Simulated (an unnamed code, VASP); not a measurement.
Two plane-wave programs on AlO

```xyz
2
Lattice="2.7692 0.0000 0.0000 0.0000 2.7692 0.0000 0.0000 0.0000 2.7692" Properties=species:S:1:pos:R:3 pbc="T T T"
Al    1.3506    1.3663    1.3732
O     0.0009    0.0080   -0.0481
```

Change from the starting cell: atoms moved at random, drawn with an rms of 0.05 Å.

Alike in both runs: task single point; functional PBE; k mesh 10 × 10 × 10; occupations fermi-dirac, width 0.05 eV; no spin polarisation.

```csv
,VASP,unnamed code
version,VASP 6.6.1,unnamed code
potentials or method,"VASP PAW PBE potentials, release 64 (Al, O)",unnamed-code PAW
plane-wave cutoff (eV),520,420
valence electrons in the cell,9,9
```

The unnamed code gave:

```
gap on the k mesh at the Fermi level (eV) : none
pressure (GPa)                            : 0.0
rms of the force components (eV/Å)        : 0.191
```

Problem. Which values does VASP return?

Solution. gap on the k mesh at the Fermi level (eV): none; pressure (GPa): -0.1; rms of the force components (eV/Å): 0.190.

Atom by atom the forces differ by 0.001 eV/Å (rms over components). A gap of «none» marks a metal or a gap that the smearing closes. The functional is the same, so the differences come from potentials, cutoffs and numerics.

Caveats: an odd number of electrons without spin polarisation forces a metal; a magnetic or distorted state may lie lower; the pressure holds a Pulay correction of +0.6 GPa for the finite cutoff (unnamed code).

Run times:

- unnamed code: 5.2 s of wall time on 1 thread of an Intel Xeon at 2.3 GHz, started by `dft run input.yaml --threads 1 --pin off --max-ram 3584MiB --backend cpu --events-out ev --progress --plain --runs-dir out`.

Each run was timed once on a host shared with other jobs, which can slow it. A time includes anything else that the run computed. The unnamed code was a development build.
